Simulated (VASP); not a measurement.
# BN, ion-clamped dielectric tensor: which settings are enough?

BN, F-43m (no. 216), 2 atoms in the cell. PBEsol, ion-clamped dielectric tensor and Born charges; PAW potentials N, B (PBE set). VASP 6.6.1.

Wanted: ion-clamped dielectric constant, mean within 1 %; Born charges within 0.02 e.

Geometry: relaxed with this functional.

POSCAR:
```
BN
1.0
    0.0000000000      1.8034609035      1.8034609035
    1.8034609035      0.0000000000      1.8034609035
    1.8034609035      1.8034609035      0.0000000000
N B
1 1
Direct
    0.2500000000      0.2500000000      0.2500000000
    0.0000000000      0.0000000000      0.0000000000
```

The series start from k mesh: 12x12x12; Plane-wave cutoff (eV): 520; SCF threshold (eV): 1e-8; Precision mode: Accurate; Method: perturbation theory (LEPSILON). Each series keeps the choices made before it, and each single choice may use up half of a tolerance.

## k mesh

| k mesh | Ion-clamped dielectric constant, mean | Born charges, largest deviation (e) | SCF iterations |
|---|---|---|---|
| 6x6x6 | 4.739 | 0.015 | 83 |
| 8x8x8 | 4.648 | 0.002 | 90 |
| 10x10x10 | 4.634 | 0.000 | 91 |
| 12x12x12 | 4.631 | 0.000 | 90 |
| 14x14x14 (reference) | 4.631 | 0.000 | 90 |

Chosen: 8x8x8, the loosest value from which every tighter one stays within half of the tolerance.

## Plane-wave cutoff (eV)

| Plane-wave cutoff (eV) | Ion-clamped dielectric constant, mean | Born charges, largest deviation (e) | SCF iterations | Time (s) |
|---|---|---|---|---|
| 320 | 4.665 | 0.017 | 89 | 9.1 |
| 400 | 4.651 | 0.005 | 81 | 14 |
| 460 | 4.647 | 0.001 | 82 | 14 |
| 520 | 4.648 | 0.000 | 90 | 18 |
| 640 (reference) | 4.648 | 0.000 | 90 | 21 |

Chosen: 400.

## SCF threshold (eV)

| SCF threshold (eV) | Ion-clamped dielectric constant, mean | Born charges, largest deviation (e) | SCF iterations |
|---|---|---|---|
| 0.0001 | 4.651 | 0.001 | 54 |
| 1e-5 | 4.651 | 0.000 | 64 |
| 1e-6 | 4.651 | 0.000 | 72 |
| 1e-7 | 4.651 | 0.000 | 74 |
| 1e-8 (reference) | 4.651 | 0.000 | 81 |

Chosen: 0.0001.

## Precision mode

| Precision mode | Ion-clamped dielectric constant, mean | Born charges, largest deviation (e) | SCF iterations | Time (s) |
|---|---|---|---|---|
| Accurate | 4.651 | 0.000 | 54 | 11 |
| Normal | 4.65 | 0.000 | 56 | 5.7 |
| Single | 4.651 | 0.000 | 54 | 11 |

Chosen: Normal, the fastest of those that stay within half of the tolerance.

## Method

| Method | Ion-clamped dielectric constant, mean | Born charges, largest deviation (e) | SCF iterations | Time (s) |
|---|---|---|---|---|
| perturbation theory (LEPSILON) | 4.65 | 0.000 | 56 | 5.7 |
| LEPSILON with LPEAD | 4.631 | 0.003 | 39 | 5.7 |
| LEPSILON with LPEAD, IPEAD 2 | 4.608 | 0.004 | 39 | 6.4 |

Chosen: perturbation theory (LEPSILON); no other choice that stays within half of the tolerance saves 30 % of the time.

## All choices together

| Input | Ion-clamped dielectric constant, mean | Born charges, largest deviation (e) |
|---|---|---|
| program defaults, k mesh 8x8x8 (naive) | 4.634 | 0.012 |
| chosen settings | 4.65 | 0.005 |
| reference settings throughout | 4.631 | 0.000 |

The tolerance is met.

## The input

INCAR:
```
ALGO = Normal
EDIFF = 1E-4
ENCUT = 400
GGA = PS
ISMEAR = 0
KPAR = 2
LASPH = True
LCHARG = False
LEPSILON = True
LREAL = False
LWAVE = False
NELM = 120
PREC = Normal
SIGMA = 0.02
```

KPOINTS:
```
Automatic mesh
0
Gamma
  8 8 8
  0 0 0
```

Commands:
```
cat potpaw_PBE.64/N/POTCAR potpaw_PBE.64/B/POTCAR > POTCAR
mpirun -np 2 vasp_std > vasp.out
```

The naive input happens to agree within the tolerance here, in 3.7 s.

Limits: differences of forces, stresses or dipoles magnify SCF noise, so a threshold of 1e-7 eV is safer than a looser one that happens to pass; the cell was relaxed beforehand at a higher cutoff and on a dense mesh; whether these settings would do for relaxing it wasn't tried.

The chosen input took VASP 6.6.1 5.7 s on 2 cores (Intel Xeon Platinum 8375C @ 2.90GHz (Ice Lake)), a shared host.

## An input that fails: one k point for a small cell

It runs to its end, but against the unchanged starting input it is off by 861 % in the ion-clamped dielectric constant, mean, 13.894 e in the Born charges.

k mesh: 12 × 12 × 12 becomes 1 × 1 × 1.

Changes against the starting input:
```
- KPAR = 2
+ KPAR = 1
```
